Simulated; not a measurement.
Is this structure of HgSb$_{2}$O$_{6}$ stable?

Atoms and cell were relaxed at zero pressure (5.6 % in volume from the start). The relaxed cell:

```yaml
crystal:
  lattice:
    - [5.36485, 0.00000, 0.00000]
    - [-2.68242, 4.64609, 0.00000]
    - [0.00000, 0.00000, 5.02098]
  atoms:
    - { symbol: Hg, position: [0.00000, 0.00000, 0.00000] }
    - { symbol: Sb, position: [0.33333, 0.66667, 0.50000] }
    - { symbol: Sb, position: [0.66667, 0.33333, 0.50000] }
    - { symbol: O, position: [0.37138, 0.00000, 0.28015] }
    - { symbol: O, position: [0.00000, 0.37138, 0.28015] }
    - { symbol: O, position: [0.62862, 0.62862, 0.28015] }
    - { symbol: O, position: [0.00000, 0.62862, 0.71985] }
    - { symbol: O, position: [0.62862, 0.00000, 0.71985] }
    - { symbol: O, position: [0.37138, 0.37138, 0.71985] }
```

Space group P-31m (No. 162); conventional cell a = 5.365 Å, b = 5.365 Å, c = 5.021 Å, α = 90.00°, β = 90.00°, γ = 120.00°.

All energies were calculated with an electronic-structure code (PBE; 420 eV; 6×6×5 Γ-centred mesh; fermi-dirac occupations of width 0.125 eV). Spin: none; no U, no spin-orbit coupling.

Question: Where does it lie against the elements?

Answer: -1.093 eV an atom at 0 K against the elements' lowest computed crystals and the free molecules of gases, with no empirical correction.

Question: Does it lie on the convex hull?

Answer: Among the phases that we computed and relaxed alike, the lowest mixture with other formulas is 39 % Sb2O5 + 61 % Hg2Sb2O7 (shares of atoms). The cell lies 54 meV an atom below it, so this formula doesn't split. No lower structure of the same formula is in the table beyond the error of 20 meV, so it is stable at this level.

The start was: a known structure type with other elements put in, at an estimated volume. An invented cell need not be a known compound.

Caveats: differences under 20 meV an atom lie within the error of meshes and cutoff; the relaxation keeps the start's symmetry, so a distorted cell may lie lower; no spin-orbit coupling, which can move compounds of heavy elements by tens of meV.

The run behind this (9 atoms in its input) took 69 s on 2 threads (processor not recorded). Launch command: `dft run input.yaml --threads 2 --pin off --max-ram 3584MiB --backend cpu --events-out ev --progress --plain --runs-dir out`. The program was a development build.
